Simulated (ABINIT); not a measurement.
# TiSe in ABINIT: convergence with pawecutdg

The system is TiSe.

```xyz
2
Lattice="3.4034 0.0000 0.0000 0.0000 3.4034 0.0000 0.0000 0.0000 3.4034" Properties=species:S:1:pos:R:3 pbc="T T T"
Ti    0.0329    0.0070   -0.0094
Se    1.6603    1.7075    1.7026
```

The cell comes from a database or a generator and needn't be the stable form of this composition.

The cell isn't the ideal one: atoms moved at random, drawn with an rms of 0.05 Å.

```yaml
Program: ABINIT 10.8.3 (patched build)
Task: single point
Functional: PBE
Potentials_or_basis: JTH PAW PBE v2.0
Cutoff: 408 eV
k_mesh: 8 × 8 × 8
Occupations: gaussian, width 0.05 eV
Spin: no spin polarisation
```

These are the settings of the first run; the series varies pawecutdg, with any setting tied to it.

Hardware: 1 thread of Arm Neoverse V2 (shared host).

**Question.** The values tried are 15.5, 18, 22.5, 27, 33, 40.5, 49.5, loosest first. From which on does the energy stay within 1 meV/atom of the tightest run that finished?

**Answer.** From 22.5 on.

```csv
pawecutdg,"energy less the tightest run, at zero smearing (meV/atom)",pressure (GPa),largest force (eV/Å),SCF cycles,CPU time (s),peak memory (GiB)
15.5,-3.56,-13.72,0.017,11,51,0.17
18,2.69,-13.90,0.033,11,52,0.17
22.5,-0.89,-14.09,0.023,11,52,0.17
27,-0.56,-13.88,0.022,11,52,0.17
33,0.30,-14.03,0.028,11,52,0.18
40.5,-0.34,-14.01,0.026,12,56,0.18
49.5,0.00,-14.00,0.027,12,56,0.19
```

Against the tightest run, the pressure stays within 0.1 GPa from 33 on; the largest force stays within 0.005 eV/Å from 33 on. The tightest run that finished is the yardstick and may itself not be fully converged.
